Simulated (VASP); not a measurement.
# GaP, gap renormalisation by electron-phonon coupling: which settings are enough?

GaP, F-43m (no. 216), 2 atoms in the cell. LDA, electron-phonon self-energy by perturbation theory (Fan-Migdal and Debye-Waller); PAW potentials Ga_d, P (LDA set). VASP 6.6.1.

Wanted: zero-point change of the fundamental gap within 12 %; change of the fundamental gap at 300 K within 12 %.

The series start from Empty bands in the sum (ELPH_NBANDS): all (-2); Cutoff of the last step (eV), with NGX, NGY, NGZ typed as the potential's grid: 380; Dense mesh (KPOINTS_ELPH): 5x5x5; ELPH_SELFEN_DELTA: 0.01; SCF mesh of the last step: 6x6x6; Supercell: 2x2x2; KPOINTS_OPT_MODE: 2; ENCUTLR: 50. Each series keeps the choices made before it, and each single choice may use up half of a tolerance.

## Empty bands in the sum (ELPH_NBANDS)

| Empty bands in the sum (ELPH_NBANDS) | Zero-point change of the fundamental gap (meV) | Change of the fundamental gap at 300 K (meV) | Time of the last step (s) |
|---|---|---|---|
| 8 per atom | -67.57 | -124 | 4.0 |
| 25 per atom | -58.81 | -98.39 | 5.8 |
| 80 per atom | -64.33 | -107.9 | 8.4 |
| all (-2) (reference) | -66.61 | -122.1 | 20 |

Chosen: all (-2); the one before it in the list is off by more than half of the tolerance.

## Cutoff of the last step (eV), with NGX, NGY, NGZ typed as the potential's grid

| Cutoff of the last step (eV), with NGX, NGY, NGZ typed as the potential's grid | Zero-point change of the fundamental gap (meV) | Change of the fundamental gap at 300 K (meV) | Time of the last step (s) |
|---|---|---|---|
| 200 | -70.44 | -137.1 | 9.6 |
| 240 | -69.77 | -132.4 | 11 |
| 290 | -65.6 | -118.3 | 14 |
| 330 | -66.74 | -122.4 | 19 |
| 380 (reference) | -66.61 | -122.1 | 20 |

Chosen: 290, the loosest value from which every tighter one stays within half of the tolerance.

## Dense mesh (KPOINTS_ELPH)

| Dense mesh (KPOINTS_ELPH) | Zero-point change of the fundamental gap (meV) | Change of the fundamental gap at 300 K (meV) | Time of the last step (s) |
|---|---|---|---|
| 3x3x3 | -138.1 | -176.3 | 7.5 |
| 4x4x4 | -86.03 | -148.9 | 12 |
| 5x5x5 | -65.6 | -118.3 | 14 |
| 6x6x6 | -62.02 | -135.8 | 17 |
| 8x8x8 | -59.05 | -137 | 32 |
| 10x10x10 | -51.55 | -117.7 | 64 |
| 13x13x13 (reference) | -53.61 | -131.4 | 140 |

Chosen: 13x13x13; the next looser run is off by more than half of the tolerance, so convergence isn't shown beyond this value.

## ELPH_SELFEN_DELTA

| ELPH_SELFEN_DELTA | Zero-point change of the fundamental gap (meV) | Change of the fundamental gap at 300 K (meV) | Time of the last step (s) |
|---|---|---|---|
| 0.2 | -46.67 | -115.1 | 130 |
| 0.1 | -49.85 | -122.6 | 148 |
| 0.05 | -51.77 | -127.4 | 151 |
| 0.02 | -53.17 | -130.6 | 135 |
| 0.01 (reference) | -53.61 | -131.4 | 140 |

Chosen: 0.05.

## SCF mesh of the last step

| SCF mesh of the last step | Zero-point change of the fundamental gap (meV) | Change of the fundamental gap at 300 K (meV) | Time of the last step (s) |
|---|---|---|---|
| 3x3x3 | -50.96 | -126.1 | 134 |
| 4x4x4 | -51.53 | -127.1 | 138 |
| 5x5x5 | -51.68 | -127.3 | 134 |
| 6x6x6 | -51.77 | -127.4 | 151 |
| 8x8x8 (reference) | -51.82 | -127.5 | 142 |

Chosen: 3x3x3.

## KPOINTS_OPT_MODE

| KPOINTS_OPT_MODE | Zero-point change of the fundamental gap (meV) | Change of the fundamental gap at 300 K (meV) | Time of the last step (s) |
|---|---|---|---|
| 2 | -50.96 | -126.1 | 134 |
| 1 | -50.96 | -126.1 | 139 |

Chosen: 2; no other choice that stays within half of the tolerance saves 30 % of the time.

## ENCUTLR

| ENCUTLR | Zero-point change of the fundamental gap (meV) | Change of the fundamental gap at 300 K (meV) | Time of the last step (s) |
|---|---|---|---|
| 10 | -48.55 | -122.5 | 136 |
| 20 | -49.71 | -124 | 132 |
| 30 | -50.37 | -125 | 127 |
| 50 | -50.96 | -126.1 | 134 |
| 80 (reference) | -51.19 | -126.6 | 151 |

Chosen: 10.

## All choices together

| Input | Zero-point change of the fundamental gap (meV) | Change of the fundamental gap at 300 K (meV) | Time of the last step (s) |
|---|---|---|---|
| explicit switches alone: default bands, mesh and broadening (naive) | -64.02 | -99.22 | 4.5 |
| chosen settings | -48.55 | -122.5 | 136 |
| reference settings throughout | -54.76 | -134.6 | 223 |

The chosen settings stay within the tolerance of the reference run, but the reference itself isn't shown to be converged in: Dense mesh (KPOINTS_ELPH).

## The input

INCAR.step1:
```
SYSTEM = GaP
  PREC = Accurate
  ENCUT = 380
  EDIFF = 1E-8
  LREAL = .False.
  LASPH = .True.
  LWAVE = .False.
  LCHARG = .False.
  ALGO = Normal
  NELM = 100
  ISMEAR = 0
  SIGMA = 0.01
  EFERMI = MIDGAP
  GGA = CA
  IBRION = 2
  ISIF = 3
  NSW = 60
  EDIFFG = -0.001
```

INCAR.step2, as INCAR.step1 but for:
```
- IBRION = 2
- ISIF = 3
- NSW = 60
- EDIFFG = -0.001
+ LEPSILON = .True.
```

INCAR.step3:
```
SYSTEM = GaP
  PREC = Accurate
  ENCUT = 380
  EDIFF = 1E-6
  LREAL = .False.
  LASPH = .True.
  LWAVE = .False.
  LCHARG = .False.
  ALGO = Normal
  NELM = 100
  ISMEAR = 0
  SIGMA = 0.01
  EFERMI = MIDGAP
  GGA = CA
  IBRION = 6
  NFREE = 2
  POTIM = 0.015
  NSW = 1
  ELPH_POT_GENERATE = .True.
  ELPH_POT_LATTICE = 0.0000000000 2.6946746677 2.6946746677 2.6946746677 0.0000000000 2.6946746677 2.6946746677 2.6946746677 0.0000000000
  PHON_DIELECTRIC = 10.87073 0.00000 0.00000 0.00000 10.87073 0.00000 0.00000 0.00000 10.87073
  PHON_BORN_CHARGES = 2.07757 0.00000 0.00000 0.00000 2.07757 0.00000 0.00000 0.00000 2.07757 -2.07757 0.00000 0.00000 0.00000 -2.07757 0.00000 0.00000 0.00000 -2.07757
  KPAR = 2
```

INCAR.step4:
```
SYSTEM = GaP
  PREC = Accurate
  ENCUT = 290
  EDIFF = 1E-8
  LREAL = .False.
  LASPH = .True.
  LWAVE = .False.
  LCHARG = .False.
  ALGO = Normal
  NELM = 100
  ISMEAR = 0
  SIGMA = 0.01
  EFERMI = MIDGAP
  GGA = CA
  ELPH_MODE = RENORM
  ELPH_IGNORE_IMAG_PHONONS = .True.
  ELPH_SELFEN_TEMPS = 0 100 200 300 400 500 600
  ELPH_SELFEN_DELTA = 0.05
  KPAR = 8
  ELPH_NBANDS = -2
  KPOINTS_OPT_MODE = 2
  ENCUTLR = 10
  NGX = 24
  NGY = 24
  NGZ = 24
```

KPOINTS.step1:
```
k-points
0
Gamma
  10 10 10
```

KPOINTS.step3:
```
Automatic mesh
0
Gamma
  2 2 2
  0 0 0
```

KPOINTS.step4:
```
Automatic mesh
0
Gamma
  3 3 3
  0 0 0
```

KPOINTS_ELPH:
```
Automatic mesh
0
Gamma
  13 13 13
  0 0 0
```

POSCAR.step1:
```
GaP
1.0
    0.0000000000      2.7252500000      2.7252500000
    2.7252500000      0.0000000000      2.7252500000
    2.7252500000      2.7252500000      0.0000000000
Ga P
1 1
Direct
    0.0000000000      0.0000000000      0.0000000000
    0.7500000000      0.7500000000      0.7500000000
```

POSCAR.step2:
```
Ga P
 1.0000000000000000
    -0.0000000000000000    2.6946746676578153    2.6946746676578153
     2.6946746676578153    0.0000000000000000    2.6946746676578153
     2.6946746676578153    2.6946746676578153    0.0000000000000000
 Ga  P
   1   1
Direct
  0.0000000000000000  0.0000000000000000 -0.0000000000000000
  0.7500000000000001  0.7500000000000001  0.7500000000000001
```

POSCAR.step3:
```
Ga P
 1.0000000000000000
     0.0000000000000000    5.3893493353156305    5.3893493353156305
     5.3893493353156305    0.0000000000000000    5.3893493353156305
     5.3893493353156305    5.3893493353156305    0.0000000000000000
 Ga  P
   8   8
Direct
  0.0000000000000000  0.0000000000000000 -0.0000000000000000
  0.0000000000000000  0.0000000000000000  0.4999999999999999
  0.0000000000000000  0.4999999999999999 -0.0000000000000000
 -0.0000000000000002  0.4999999999999998  0.5000000000000002
  0.4999999999999999  0.0000000000000000 -0.0000000000000000
  0.4999999999999998 -0.0000000000000002  0.5000000000000002
  0.4999999999999999  0.4999999999999999 -0.0000000000000000
  0.4999999999999999  0.4999999999999999  0.4999999999999999
  0.3750000000000001  0.3750000000000001  0.3750000000000001
  0.3750000000000001  0.3750000000000001  0.8750000000000001
  0.3750000000000001  0.8750000000000001  0.3750000000000000
  0.3750000000000001  0.8750000000000001  0.8750000000000001
  0.8750000000000001  0.3750000000000001  0.3750000000000000
  0.8750000000000001  0.3750000000000001  0.8750000000000001
  0.8750000000000001  0.8750000000000001  0.3750000000000001
  0.8750000000000001  0.8750000000000001  0.8750000000000001
```

Commands (each step's output is kept before the next begins):
```
cat potpaw_LDA.64/Ga_d/POTCAR potpaw_LDA.64/P/POTCAR > POTCAR
cp INCAR.step1 INCAR
cp KPOINTS.step1 KPOINTS
cp POSCAR.step1 POSCAR
mpirun -np 8 vasp_std > vasp.out
cp CONTCAR POSCAR
cp INCAR.step2 INCAR
cp POSCAR.step2 POSCAR
mpirun -np 8 vasp_std > vasp.out
cp INCAR.step3 INCAR
cp KPOINTS.step3 KPOINTS
cp POSCAR.step3 POSCAR
mpirun -np 8 vasp_std > vasp.out
cp CONTCAR_ELPH POSCAR
cp INCAR.step4 INCAR
cp KPOINTS.step4 KPOINTS
mpirun -np 8 vasp_std > vasp.out
```

Limits: In a polar crystal the result changes slowly with the q mesh; points of the mesh where the interpolated phonons come out imaginary (near Gamma, with a small supercell) are skipped; the supercell of the potential isn't shown to be converged; the gap is that between points of the mesh, which can miss the true band edges; the force constants come from a small supercell.

The chosen input took VASP 6.6.1 287 s on 8 cores (Intel Xeon 6975P-C (Granite Rapids)), a shared host.

## An input that fails: sum over filled bands and a few empty ones

It runs to its end, but against the unchanged starting input it is off by 11 % in the zero-point change of the fundamental gap, 28 % in the change of the fundamental gap at 300 K.

Changes against the starting input:
```
(step 4)
- ELPH_NBANDS = -2
+ ELPH_NBANDS = 11
```
